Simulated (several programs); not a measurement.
What each method gives for GaN (honeycomb monolayer)

A free-standing honeycomb monolayer of GaN, relaxed with r2SCAN in the unnamed code, was computed with several methods. The sheet's in-plane cell has a = 3.181 Å, b = 3.181 Å (γ = 120.0°), and its outermost atoms lie 0.00 Å apart along the normal. Ga has 3 N at 1.84 Å; N has 3 Ga at 1.84 Å. Computed, not measured; no magnetism was allowed, and whether the structure is a known phase isn't checked.

```cif
data_structure
_symmetry_space_group_name_H-M 'P 1'
_symmetry_Int_Tables_number 1
_cell_length_a 3.1806
_cell_length_b 3.1806
_cell_length_c 24.6000
_cell_angle_alpha 90.000
_cell_angle_beta 90.000
_cell_angle_gamma 120.000
_cell_volume 215.52
loop_
_atom_site_label
_atom_site_type_symbol
_atom_site_fract_x
_atom_site_fract_y
_atom_site_fract_z
_atom_site_occupancy
Ga1 Ga 0.33333 0.66667 0.33333 1
N1 N 0.66667 0.33333 0.33333 1
```
Two periodic directions, a and b.

Gaps and times are for a single point on this cell. Times are rough, from shared hosts (AMD EPYC 7R13 Processor; Arm Neoverse N1; NVIDIA H100 80GB HBM3), and each method has its own mesh and cell size. PM6 (MOPAC), PM7 (MOPAC), GFN1-xTB (tblite), GFN2-xTB (tblite) treat a cluster of cells at its zone centre, which samples few k points: where these miss a band edge, the gap comes out too large for that reason alone. Gaps from k meshes are read at a limited set of points (mesh, symmetry points, PBE's band edges), so each method's own least gap may be somewhat smaller. Force fields have no electrons; where one was fitted to this phase, its volume and modulus reflect the fit. xTB and the PM methods were fitted mostly to molecules, and can miss a solid's gap by electronvolts. Minimal bases can be far off for gaps. Times of the plane-wave ladder aren't listed, since it ran on unlike processors and cards. GLLB-SC's gap includes the derivative discontinuity. d marks a direct gap, i an indirect one (no mark: not told apart), a dash a value that wasn't computed or didn't pass its checks.

| method | kind | gap (eV) | atoms computed | processor time |
| --- | --- | --- | --- | --- |
| GaN.sw (LAMMPS) | force field | – | 2 | – |
| GaN.tersoff (LAMMPS) | force field | – | 2 | – |
| PM6 (MOPAC) | semi-empirical | 5.53 | cluster | – |
| PM7 (MOPAC) | semi-empirical | 5.41 | cluster | – |
| GFN1-xTB (tblite) | tight binding | 3.12 | cluster | – |
| GFN2-xTB (tblite) | tight binding | 1.32 | cluster | – |
| PBE+SOC | semilocal | 2.32 i | 2 | – |
| light PBE (260 eV and a coarse mesh) | light plane-wave | 2.23 i | 2 | 3.7 s |
| PBE/single zeta (GPAW) | small basis | 2.87 i | 2 | – |
| LDA | semilocal | 2.31 i | 2 | – |
| PBE0 | hybrid | 4.29 i | 2 | – |
| LC-ωPBE | hybrid | 8.77 d | 2 | – |
| HSE06 | hybrid | 3.57 i | 2 | – |
| Hartree-Fock | exact exchange | 9.06 i | 2 | – |
| HSE06+SOC | hybrid | 3.56 i | 2 | – |
| PBE | semilocal | 2.32 i | 2 | – |
| GLLB-SC (GPAW) | model potential | 4.25 | 2 | – |
| r2SCAN | semilocal | 2.75 i | 2 | – |

Against HSE06 (3.57 eV) and with closed or daggered gaps left aside, the nearest gap at the points sampled is that of HSE06+SOC (-0.01 eV) and the farthest that of Hartree-Fock (+5.49 eV). HSE06 is only a yardstick of convenience, and nearness to it can be luck.

Only the rows marked +SOC include spin-orbit coupling.
